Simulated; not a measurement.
All numbers below come from DFT PBE, scalar-relativistic, plane waves, PAW. All cells share a 420 eV cutoff and Γ-centred k meshes spaced at most about 0.3 Å⁻¹ (about 0.25 or finer for metals, 2π included). No spin polarisation.

These are static total energies at zero pressure.

Question: Order these relaxed structures of MgCd3O by energy, lowest first, with the energy over the lowest of them.
A. Space group P6_3/mmc (No. 194), hexagonal, a = 7.486 Å, c = 4.676 Å. Mg is surrounded by 2 Mg at 2.34 Å and 6 Cd at 2.91 Å; around Cd lie 2 O at 2.87 Å, 2 Cd at 2.87 Å and 2 Mg at 2.91 Å; O is surrounded by 6 Cd at 2.87 Å.
B. Space group Pm-3m (No. 221), cubic, a = 4.701 Å. Mg has 12 Cd at 3.32 Å; around Cd lie 2 O at 2.35 Å, 4 Mg at 3.32 Å and 8 Cd at 3.32 Å; around O lie 6 Cd at 2.35 Å.
C. Space group P4mm (No. 99), tetragonal, a = 4.101 Å, c = 7.607 Å. Mg has 1 Cd at 2.79 Å and 4 Cd at 2.99 Å; around Cd on a site of symmetry 2mm lie 2 O at 2.39 Å, 4 Cd at 2.90 Å, 2 Mg at 2.99 Å and 2 Cd at 3.34 Å; Cd on a site of symmetry 4mm has 1 Mg at 2.79 Å, 4 O at 3.23 Å and 4 Cd at 3.34 Å; around O lie 4 Cd at 2.39 Å and 4 Cd at 3.23 Å.

Answer: B (0 meV/atom), C (77 meV/atom), A (372 meV/atom). Forms: B antiperovskite type, Pm-3m; C P4mm; A P6_3/mmc. Counting Cd or Mg atoms around O (for each partner element, those within 1.25 times its shortest distance or 1.15 times the sum of covalent radii, where it is the nearest in units of that sum or under 1.3; the shortest distance is added where it exceeds 1.18 times the sum of covalent radii): B has O 6; C has O 4; A has O 6 from 2.9 Å. All come from invented guesses. The lowest form computed isn't among them: it has space group P4mm (No. 99), 20.5 Å³/atom and lies 83 meV/atom below the best shown.

Cells relaxed within their symmetry can be saddle points. Some candidate types were left out of the draw beforehand, so a known form may be missing.
